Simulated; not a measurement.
A relaxation computed with an electronic-structure code, from input to last step.

```yaml
crystal:
  lattice:
    - [-2.4711288729, 1.9801134521, 2.7778349912]
    - [2.4711288729, -1.9801134521, 2.7778349912]
    - [2.4711288729, 1.9801134521, -2.7778349912]
  atoms:
    - { symbol: Si, position: [0.83110715, 0.7118430693, 0.6192640807] }
    - { symbol: Si, position: [0.0925789885, 0.2118430693, 0.3807359193] }
    - { symbol: O, position: [0.0303180827, 0.0303180827, 0.0] }
    - { symbol: O, position: [0.0303180827, 0.5303180827, 0.5] }
basis:
  ecutwfc: 420
kpoints:
  mp_grid: { grid: [6, 6, 6] }
hamiltonian:
  xc: pbe
scf:
  occupations: { method: gaussian, width: 0.1 }
  lower_state_search: "off"
output:
  forces: true
  stress: true
  eigenvalues: true
relax:
  adjacent_minimum: "off"
  f_tol: 0.04
  max_steps: 70
  cell: { stress_tol: 0.4 }
```

```bash
dft run input.yaml --threads 1 --pin off --max-ram 2560MiB --backend cpu --events-out ev --progress --plain --runs-dir out
```

The calculation used DFT PBE, scalar-relativistic, plane waves, PAW.

Of 28 frames 10 are shown, positions in Å and forces in eV/Å; the SCF threshold varies from step to step. Steps run on the plane waves of an earlier cell, with a Pulay correction in the pressure. The basis is chosen afresh for the last frame, the zero of the energies, and at times for earlier ones too; energy and pressure step there, also at an unchanged geometry. Here that happened at steps 12 (-99 meV/atom, 5.8 GPa), 21 (-35 meV/atom, 1.8 GPa), 26 (-3 meV/atom, 0.2 GPa); the frames before carry an error of that size.

```xyz
4
Lattice="-2.4711 1.9801 2.7778 2.4711 -1.9801 2.7778 2.4711 1.9801 -2.7778" Properties=species:S:1:pos:R:3:forces:R:3 pbc="T T T" step=1 free_energy_over_end_meV_per_atom=2376.28 pressure_GPa=92.20
Si    1.2356    1.4624    2.5658    0.0000  -14.0512   -7.3875
Si    1.2356    0.5177   -0.2120    0.0000   14.0512   -7.3875
O     0.0000    0.0000    0.1684    0.0000    0.0000    7.3875
O     2.4711    0.0000    0.1684    0.0000    0.0000    7.3875
4
Lattice="-2.7487 2.1972 2.5743 2.7487 -2.1972 2.5743 2.7487 2.1972 -2.5743" Properties=species:S:1:pos:R:3:forces:R:3 pbc="T T T" step=4 free_energy_over_end_meV_per_atom=430.75 pressure_GPa=1.67
Si    1.3744    1.3669    2.3762    0.0000   -0.0558    0.5805
Si    1.3744    0.8303   -0.1982    0.0000    0.0558    0.5805
O     0.0000    0.0000    0.1578    0.0000    0.0000   -0.5804
O     2.7487    0.0000    0.1578    0.0000    0.0000   -0.5804
4
Lattice="-2.8332 2.4639 2.2356 2.8332 -2.4639 2.2356 2.8332 2.4639 -2.2356" Properties=species:S:1:pos:R:3:forces:R:3 pbc="T T T" step=7 free_energy_over_end_meV_per_atom=284.03 pressure_GPa=-1.67
Si    1.4166    1.6613    2.0928    0.0000    0.0626    0.2059
Si    1.4166    0.8026   -0.1428    0.0000   -0.0626    0.2059
O     0.0000    0.0000    0.1078    0.0000    0.0000   -0.2059
O     2.8332    0.0000    0.1078    0.0000    0.0000   -0.2059
4
Lattice="-2.8377 2.4672 2.2267 2.8377 -2.4672 2.2267 2.8377 2.4672 -2.2267" Properties=species:S:1:pos:R:3:forces:R:3 pbc="T T T" step=10 free_energy_over_end_meV_per_atom=276.85 pressure_GPa=-0.04
Si    1.4188    1.6542    2.1782    0.0000    0.0727   -0.0049
Si    1.4188    0.8129   -0.0485    0.0000   -0.0727   -0.0049
O     0.0000    0.0000    0.0136    0.0000    0.0000    0.0048
O     2.8377    0.0000    0.0136    0.0000    0.0000    0.0048
4
Lattice="-2.8493 2.5624 2.1986 2.8493 -2.5624 2.1986 2.8493 2.5624 -2.1986" Properties=species:S:1:pos:R:3:forces:R:3 pbc="T T T" step=13 free_energy_over_end_meV_per_atom=138.26 pressure_GPa=2.99
Si    1.4247    1.7433    2.1337    0.0000    0.1314    0.0201
Si    1.4247    0.8191   -0.0649    0.0000   -0.1314    0.0201
O     0.0000    0.0000    0.0305    0.0000    0.0000   -0.0201
O     2.8493    0.0000    0.0305    0.0000    0.0000   -0.0201
4
Lattice="-2.7868 2.8546 2.0990 2.7868 -2.8546 2.0990 2.7868 2.8546 -2.0990" Properties=species:S:1:pos:R:3:forces:R:3 pbc="T T T" step=16 free_energy_over_end_meV_per_atom=64.16 pressure_GPa=0.59
Si    1.3934    1.9800    2.0336    0.0000    0.0525    0.0230
Si    1.3934    0.8746   -0.0654    0.0000   -0.0525    0.0230
O     0.0000    0.0000    0.0325    0.0000    0.0000   -0.0230
O     2.7868    0.0000    0.0325    0.0000    0.0000   -0.0230
4
Lattice="-2.7467 2.9636 2.0780 2.7467 -2.9636 2.0780 2.7467 2.9636 -2.0780" Properties=species:S:1:pos:R:3:forces:R:3 pbc="T T T" step=19 free_energy_over_end_meV_per_atom=58.02 pressure_GPa=-0.41
Si    1.3733    2.0573    2.0323    0.0000    0.0688   -0.0057
Si    1.3733    0.9063   -0.0457    0.0000   -0.0688   -0.0057
O     0.0000    0.0000    0.0131    0.0000    0.0000    0.0056
O     2.7467    0.0000    0.0131    0.0000    0.0000    0.0056
4
Lattice="-2.7258 3.0585 2.0397 2.7258 -3.0585 2.0397 2.7258 3.0585 -2.0397" Properties=species:S:1:pos:R:3:forces:R:3 pbc="T T T" step=22 free_energy_over_end_meV_per_atom=8.96 pressure_GPa=1.01
Si    1.3629    2.1362    1.9884    0.0000   -0.0173    0.0102
Si    1.3629    0.9223   -0.0513    0.0000    0.0173    0.0102
O     0.0000    0.0000    0.0193    0.0000    0.0000   -0.0102
O     2.7258    0.0000    0.0193    0.0000    0.0000   -0.0102
4
Lattice="-2.6846 3.1706 2.0317 2.6846 -3.1706 2.0317 2.6846 3.1706 -2.0317" Properties=species:S:1:pos:R:3:forces:R:3 pbc="T T T" step=25 free_energy_over_end_meV_per_atom=3.50 pressure_GPa=-0.04
Si    1.3423    2.2147    2.0020    0.0000    0.0019    0.0012
Si    1.3423    0.9559   -0.0297    0.0000   -0.0019    0.0012
O     0.0000    0.0000   -0.0021    0.0000    0.0000   -0.0012
O     2.6846    0.0000   -0.0021    0.0000    0.0000   -0.0012
4
Lattice="-2.6774 3.1935 2.0252 2.6774 -3.1935 2.0252 2.6774 3.1935 -2.0252" Properties=species:S:1:pos:R:3:forces:R:3 pbc="T T T" step=28 free_energy_over_end_meV_per_atom=0.00 pressure_GPa=0.05
Si    1.3387    2.2322    1.9995    0.0000   -0.0031    0.0006
Si    1.3387    0.9614   -0.0257    0.0000    0.0031    0.0006
O     0.0000    0.0000   -0.0061    0.0000    0.0000   -0.0006
O     2.6774    0.0000   -0.0061    0.0000    0.0000   -0.0006
```

The start is a random arrangement. At the end the space group is Imma (tolerance 0.05 Å).

It took 64 s on 1 thread of Intel(R) Xeon(R) 6975P-C (Granite Rapids), on a shared host, peak memory 0.4 GiB.

The k mesh is coarse.